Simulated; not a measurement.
Bi2Au: reading a single point

```yaml
crystal:
  lattice:
    - [7.01913, 0.11835, 0.04977]
    - [0.11835, 6.96705, -0.04302]
    - [0.04977, -0.04302, 6.94778]
  atoms:
    - { symbol: Au, position: [0.99125, 0.01144, 0.99099] }
    - { symbol: Au, position: [0.50850, 0.01110, 0.50349] }
    - { symbol: Au, position: [0.50833, 0.48734, 0.01254] }
    - { symbol: Au, position: [0.99600, 0.50653, 0.49974] }
    - { symbol: Bi, position: [0.38594, 0.37484, 0.36456] }
    - { symbol: Bi, position: [0.09894, 0.62119, 0.87750] }
    - { symbol: Bi, position: [0.87153, 0.12250, 0.61895] }
    - { symbol: Bi, position: [0.62183, 0.88743, 0.11765] }
    - { symbol: Bi, position: [0.61804, 0.63243, 0.62281] }
    - { symbol: Bi, position: [0.88363, 0.36230, 0.13376] }
    - { symbol: Bi, position: [0.13658, 0.87891, 0.36870] }
    - { symbol: Bi, position: [0.36803, 0.13358, 0.88114] }
```

Level: r2SCAN, no spin polarisation; 500 eV; 3×3×3 (shifted by 0.5, 0, 0 steps) mesh; fermi-dirac occupations (width 0.1 eV); the program, fixed geometry.

Question: Which atom feels the largest force, and which way?

Answer: The largest is on Au3: 1.24 eV/Å, components (-0.02, 0.87, -0.88). It makes 148° with the line to a nearest neighbour, Bi5 at 2.71 Å, pointing away from it.

Question: Metal or insulator?

Answer: It is a metal, with about 6 states/eV a cell as the mean within 0.25 eV of the Fermi level, mostly Bi p (79 %).

Question: What is the formation energy?

Answer: 0.03 eV an atom against the elements' usual phases (free molecules for gases, crystals otherwise, with no correction for O₂ or N₂), too near zero to call. Relaxing would lower it.

Question: Is the cell too large or too small?

Answer: The pressure is 1.1 GPa (compression positive), so with the atoms held at these fractions the cell would first expand; the forces are large, so a full relaxation may end otherwise. The principal stresses 0.3, 1.3, 1.7 GPa differ, so its shape would change too.

Question: How is the charge shared?

Answer: Bader charges in e: Bi +0.30 to +0.39, Au -0.71 to -0.66. In the mean Bi gives up most and Au takes most.

Origin: a known structure type with other elements, at an estimated volume, so it need not be a known compound. Caveats: the k mesh is coarse if the cell is a metal.

Timing: the run behind this (12 atoms in its input) took 2.4 min (wall time) on one thread (processor not recorded). The program was a development build.
